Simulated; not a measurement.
A single-point run of the program (plane waves, PAW) on an ordered 8-atom cell of AlB3Sb4 on the zincblende lattice (Pmm2), with the lines that name the functional removed. The cell was relaxed beforehand with r2SCAN.

```yaml
crystal:
  lattice:
    - [3.85108, 0.00000, 0.00000]
    - [0.00000, 7.79935, 0.00000]
    - [0.00000, 0.00000, 5.51488]
  atoms:
    - { symbol: B, position: [0.00000, 0.76775, 0.99916] }
    - { symbol: Sb, position: [0.50000, 0.77494, 0.23364] }
    - { symbol: B, position: [0.50000, 0.00000, 0.49480] }
    - { symbol: Sb, position: [0.00000, 0.00000, 0.73249] }
    - { symbol: B, position: [0.00000, 0.23225, 0.99916] }
    - { symbol: Sb, position: [0.50000, 0.22506, 0.23364] }
    - { symbol: Al, position: [0.50000, 0.50000, 0.50047] }
    - { symbol: Sb, position: [0.00000, 0.50000, 0.80662] }
```

```
scf.n_extra_bands = 6 over 36 filled bands (N_el = 72.0): the run solves 42 bands
Crystal: 8 atoms, lattice volume = 165.645 Å³
Basis set: ecut = 500 eV, 4211 PW (Γ)
Symmetry: 4 space group operations
Space group: Pmm2 (ITA 25)
k-points: 48 of 144 (time reversal used)
SCF converged after 7 iterations
Free energy (F): -27004.179563 eV
Internal energy: -27004.179525 eV  (E = F + TS)
E sigma→0 (E₀):  -27004.179544 eV
Entropy (-TS):   -0.000038 eV (-0.005 meV/atom)
Fermi energy:    9.634452 eV
--- Per-component energies (eV) ---
  E_band       = -719.640828
  E_kinetic    = 985.693733
  E_local      = -6931.709340
  E_nonlocal   = 1505.578894
  E_hartree    = 3151.866395
  E_xc         = -635.921487
  E_vxc        = -558.410468
  E_paw        = -19131.639303
  E_vpaw       = -2058.110180
  E_vtau       = 33.595941
  E_ewald      = -5949.957125
  E_core_change = 1.908714
  E_smearing   = -0.000038
--- Forces (eV/Å), atoms counted from 1 ---
  atom   1  B       0.00000    -0.00051    -0.00088
  atom   2  Sb      0.00000    -0.00290    -0.00042
  atom   3  B       0.00000      0.00000      0.00203
  atom   4  Sb      0.00000      0.00000      0.00159
  atom   5  B       0.00000      0.00051    -0.00088
  atom   6  Sb      0.00000      0.00290    -0.00042
  atom   7  Al      0.00000      0.00000      0.00252
  atom   8  Sb      0.00000      0.00000    -0.00356
--- Stress (GPa, compression-positive) ---
       -0.018445       0.000000       0.000000
        0.000000       0.010284       0.000000
        0.000000       0.000000       0.003439
  P = ⅓ Tr σ = -0.0016 GPa (-0.016 kbar)
--- Band table (eV; the first three rows and the last of 48) ---
  k-point 0: bands = […, 5.7116, 7.1106, 7.8528, 9.0514, 9.1825, 9.5388, 9.7243, 10.3462, 11.3075, 11.5633, …]
  k-point 1: bands = […, 5.9361, 7.1303, 7.7390, 8.1947, 8.7074, 9.2043, 9.8083, 10.5961, 11.4398, 11.4562, …]
  k-point 2: bands = […, 6.8404, 6.8584, 7.1709, 7.3013, 7.9317, 8.8681, 9.9334, 10.6917, 10.8752, 11.3198, …]
  k-point 47: bands = […, 5.1418, 5.6832, 6.4749, 6.5338, 6.5657, 6.7352, 11.8515, 11.8737, 12.0690, 12.5660, …]
```

bands.tsv, columns around the gap (it counts bands from 0):
```tsv
# k_distance	band_31	band_32	band_33	band_34	band_35	band_36	band_37	band_38	band_39
# fermi_ev = 9.634452
# [0, 0, 0] at k_distance = 0.000000
# [0.5, 0, 0] at k_distance = 0.815769
# [0.5, 0.5, 0] at k_distance = 1.218571
# [0, 0.5, 0] at k_distance = 2.034340
# [0, 0, 0.5] at k_distance = 2.732021
# [0.5, 0, 0.5] at k_distance = 3.547790
# [0.5, 0.5, 0.5] at k_distance = 3.950592
# [0, 0.5, 0.5] at k_distance = 4.766361
# levels_relative_to = fermi_ev
0.000	-2.524	-1.782	-0.583	-0.452	-0.096	0.090	0.712	1.673	1.929
0.816	-4.037	-3.720	-3.644	-2.604	-1.698	0.458	0.458	0.669	1.016
1.219	-4.038	-3.970	-3.726	-3.654	-3.023	1.047	1.917	1.995	2.000
2.034	-3.137	-2.552	-2.136	-1.234	-0.175	0.820	1.175	1.923	2.530
2.732	-2.451	-2.443	-2.135	-1.845	-0.837	0.351	0.724	0.821	1.784
3.548	-4.719	-2.501	-2.197	-2.058	-1.592	0.404	1.584	3.107	3.419
3.951	-3.951	-3.160	-3.101	-3.069	-2.899	2.217	2.239	2.435	2.932
4.766	-2.812	-2.758	-2.434	-2.180	-0.897	1.406	1.740	1.800	2.460
```
In order the rows are Γ, X, S, Y, Z, U, R, T.

Q: Which functional gave these numbers?
A. LC-ωPBE
B. LDA
C. PBE
D. r2SCAN

A: D. r2SCAN. The term E_vtau belongs to a meta-GGA, which reads the kinetic-energy density. There is no exchange loop, so no exact exchange. The stress vanishes on a cell relaxed with r2SCAN. With r2SCAN the gap is 0.19 eV and direct, at Γ. Within one family of functionals the choice rests on the size of the gap and stress, not on a line of the log.

Run as `dft run input.yaml --threads 4 --pin off --max-ram 6451MiB --backend cpu --events-out ev --progress --plain --runs-dir out`. Wall time 22 s on 4 threads of Arm Neoverse V1, with other jobs on the host; peak host memory 0.89 GiB.

No spin polarisation and no zero-point or thermal motion; the cell was built from a prototype and may be hypothetical.

No spin-orbit coupling is included; it can move band edges with weight on the heavy atoms by tenths of an eV.
